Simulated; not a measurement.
**TlCl (Fm-3m) at 4 levels of theory**

One geometry, relaxed with PBE; plane waves with PAW potentials, scalar-relativistic unless the row names spin-orbit coupling. No spin polarisation but for the spin–orbit row. Gaps are the least over mesh and band path; pressure is positive in compression, and isn't given for hybrids.

```yaml
crystal:
  lattice:
    - [0.00000, 3.26551, 3.26551]
    - [3.26551, 0.00000, 3.26551]
    - [3.26551, 3.26551, 0.00000]
  atoms:
    - { symbol: Tl, position: [0.00000, 0.00000, 0.00000] }
    - { symbol: Cl, position: [0.50000, 0.50000, 0.50000] }
```

| level | cutoff (eV) | k mesh | gap (eV) | pressure (GPa) |
| --- | --- | --- | --- | --- |
| PBE | 420 | 8×8×8 | 2.56 | 0.0 |

Task: What comes out on the same cell with PBEsol, HSE06, PBE with spin-orbit coupling?

Result:
```csv
level,cutoff (eV),k mesh,gap (eV),pressure (GPa)
PBEsol,420,8×8×8,2.42,-1.7
HSE06,420,6×6×6,3.34,-
PBE with spin-orbit coupling,420,8×8×8,2.33,-0.1
```

Spin-orbit coupling matters for the bands of heavy elements and enters only rows that name it.

The structure comes from a generated guess; another structure or a mixture of phases may lie lower.

Time and hardware: 6 of the runs behind this (inputs of 2 to 4 atoms) needed 7.1 s to 6.5 min of wall time each (median 18 s), on one thread of Intel Xeon Platinum 8259CL (Skylake/Cascade Lake). The hosts were shared, so the times are rough. The program was a development build.
